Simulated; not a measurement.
Computed with DFT PBE, scalar-relativistic, plane waves, PAW. Settings: cutoff 420 eV, Γ-centred meshes spaced at most about 0.3 Å⁻¹, and about 0.25 Å⁻¹ or finer for metals (2π included), Gaussian smearing. No spin polarisation in the final relaxations.

Temperature and zero-point effects are left out. Both are relaxed sheets, periodic along a and b.

Two relaxed structures of GeSe2:

A.

```cif
data_structure
_symmetry_space_group_name_H-M 'P 1'
_symmetry_Int_Tables_number 1
_cell_length_a 3.5348
_cell_length_b 3.5348
_cell_length_c 31.4791
_cell_angle_alpha 90.000
_cell_angle_beta 90.000
_cell_angle_gamma 120.000
_cell_volume 340.62
loop_
_atom_site_label
_atom_site_type_symbol
_atom_site_fract_x
_atom_site_fract_y
_atom_site_fract_z
_atom_site_occupancy
Ge1 Ge 0.66667 0.33333 0.27002 1
Se1 Se 0.33333 0.66667 0.32358 1
Se2 Se 0.33333 0.66667 0.21646 1
```

B.

```cif
data_structure
_symmetry_space_group_name_H-M 'P 1'
_symmetry_Int_Tables_number 1
_cell_length_a 3.7135
_cell_length_b 3.7135
_cell_length_c 29.7946
_cell_angle_alpha 90.000
_cell_angle_beta 90.000
_cell_angle_gamma 90.000
_cell_volume 410.87
loop_
_atom_site_label
_atom_site_type_symbol
_atom_site_fract_x
_atom_site_fract_y
_atom_site_fract_z
_atom_site_occupancy
Ge1 Ge 0.00000 0.00000 0.28529 1
Se1 Se 0.00000 0.50000 0.23384 1
Se2 Se 0.50000 0.00000 0.33673 1
```

Question: Which is lower in energy, and by how much?

Answer: B is lower, by 0.37 eV/atom. A has layer group p-6m2 (No. 78), 3.6 Å²/atom and no gap on its mesh; B has layer group p-4m2 (No. 59), 4.6 Å²/atom and a gap of 0.57 eV. Counting Se atoms around Ge (those within 1.25 times the shortest such distance or 1.15 times the sum of covalent radii), A has Ge 6 and B has Ge 4. Both come from invented guesses.

Kohn–Sham gaps at this level usually fall short of measured ones. Cells relaxed within their symmetry can be saddle points.

Timing: of two of the runs behind this (PBE cell relaxation; inputs of 3 atoms), the shorter took 71 s of wall time and the longer 83 s, on one thread of Arm Neoverse V2. Launch command: `dft run input.yaml --threads 1 --pin off --max-ram 2048MiB --backend cpu --events-out ev --progress --plain --runs-dir out`. The hosts were shared, so the times are rough. The program was a development build.
